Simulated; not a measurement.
Input and command of a plane-wave DFT calculation:

```yaml
crystal:
  lattice:
    - [0.0, 3.2438, 3.2438]
    - [3.2438, 0.0, 3.2438]
    - [3.2438, 3.2438, 0.0]
  atoms:
    - { symbol: Sn, position: [0.0, 0.0, 0.0] }
    - { symbol: S, position: [0.25, 0.25, 0.25] }
basis:
  ecutwfc: 420
kpoints:
  mp_grid: { grid: [6, 6, 6] }
hamiltonian:
  xc: pbe0
scf:
  occupations: { method: gaussian, width: 0.02 }
output:
  forces: true
  stress: true
  eigenvalues: true
```

```bash
dft run input.yaml --threads 4 --pin off --max-ram 12288MiB --backend cpu --events-out ev --progress --plain --runs-dir out
```

Processor: Intel(R) Xeon(R) Platinum 8488C (Sapphire Rapids), 4 threads, on a host shared with other jobs.

**Question.** Estimate time, memory and problem size.

**Answer.** About 14 s on 4 threads of Intel(R) Xeon(R) Platinum 8488C (Sapphire Rapids) (shared host), peak memory 1.8 GiB. It solves 14 bands at 16 k points (the mesh reduced by symmetry) with about 1363 plane waves, in 16 SCF iterations.
